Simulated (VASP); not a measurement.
Mg3As2:

```xyz
5
Lattice="4.9218 0.0000 0.0000 0.0000 4.9218 0.0000 0.0000 0.0000 4.9218" Properties=species:S:1:pos:R:3 pbc="T T T"
Mg    2.4609    0.0000    0.0000
Mg    0.0000    2.4609    0.0000
Mg    0.0000    0.0000    2.4609
As    2.4609    2.4609    2.4609
As    0.0000    0.0000    0.0000
```

The cell was built by a generator and needn't be a form met in nature.

Base run:

| Item | Value |
| --- | --- |
| Program | VASP 6.6.1 |
| Functional | PBE |
| Potentials or basis | VASP PAW PBE potentials, release 64 (Mg, As) |
| Cutoff | 520 eV |
| k mesh | 8 × 8 × 8, shifted |
| Occupations | gaussian, width 0.1 eV |
| Spin | no spin polarisation |

Its results: band gap on the k mesh 0.72 eV, direct; pressure 0.0 GPa.

Problem. The run is repeated on the same cell with these changes: k mesh from 8 × 8 × 8, shifted to 8 × 8 × 8; further incar settings from ALGO = Fast; EDIFF = 1e-06; NBANDS = 16 to ALGO = Fast; EDIFF = 1e-07; NBANDS = 16. What comes out?

Solution. Band gap on the k mesh none (metal or under the smearing width); pressure 0.0 GPa.

A k mesh can miss the band edges.

Not every run made on this cell is shown here.

Of two timed runs behind this (PBE single point; inputs of 5 atoms), the shorter took 59 s of wall time and the longer 65 s, on one MPI rank of Intel Xeon Platinum 8488C (Sapphire Rapids). Launch command: `mpirun -np 1 vasp_std > vasp.out`. The hosts were shared with other jobs, which can slow a run.
